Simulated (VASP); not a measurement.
**SnS2: single point with PBE**

Crystal: SnS2.

```
Sn S
1.0
     1.68467    0.97265    6.27915
    -1.68467    0.97265    6.27915
     0.00000   -1.94529    6.27915
Sn S
1 2
Direct
  0.00002 0.00002 0.00002
  0.41981 0.41981 0.41981
  0.24683 0.24683 0.24683
```

The cell was built by a generator and needn't be a form met in nature.

The cell isn't the ideal one: epitaxial_xy strain -5.9%.

```
Program                : VASP 6.6.1
Task                   : single point
Functional             : PBE
Potentials or basis    : VASP PAW PBE potentials, release 64 (Sn_d, S)
Cutoff                 : 520 eV
k mesh                 : 8 × 8 × 8
Occupations            : fermi-dirac, width 0.02 eV
Spin                   : no spin polarisation
Dipole correction      : no
Further INCAR settings : ALGO = Normal; EDIFF = 1e-06; NBANDS = 20
```

- Pressure: 12.8 GPa
- Largest force: 0.266 eV/Å
- Band gap on the k mesh: 0.35 eV, indirect (least direct gap 1.24 eV)

Forces on the atoms (eV/Å):
```
Sn   0.000  0.000  0.001
S    0.000  0.000  0.265
S    0.000  0.000 -0.266
```

Stress tensor (GPa, compression positive):
```
17.30  0.00  0.00
 0.00 17.30  0.00
 0.00  0.00  3.84
```

Levels at points of the mesh, in eV from the valence-band top:
| k point | band 9 | band 10 | band 11 | band 12 | band 13 | band 14 | band 15 | band 16 | band 17 | band 18 |
| --- | --- | --- | --- | --- | --- | --- | --- | --- | --- | --- |
| (0.00, 0.00, 0.00) | -1.57 | -0.68 | -0.68 | -0.12 | -0.12 | 1.11 | 5.60 | 5.61 | 5.61 | 6.59 |
| (0.50, 0.00, 0.00) | -5.20 | -4.62 | -2.50 | -1.06 | -1.05 | 0.45 | 2.24 | 4.65 | 6.06 | 7.01 |
| (0.50, 0.50, 0.00) | -5.29 | -4.33 | -2.64 | -1.55 | -0.77 | 0.83 | 2.54 | 4.55 | 5.43 | 6.44 |
| (0.50, 0.50, 0.50) | -3.55 | -0.77 | -0.77 | 0.00 | 0.00 | 2.26 | 5.42 | 5.55 | 5.55 | 7.18 |

It took 4.9 min on 1 thread of Intel(R) Xeon(R) Platinum 8488C (Sapphire Rapids) (shared host), peak memory 0.36 GiB.

Caveat: spin-orbit coupling is left out, which moves the levels of the heavy elements. A k mesh can miss the band edges.
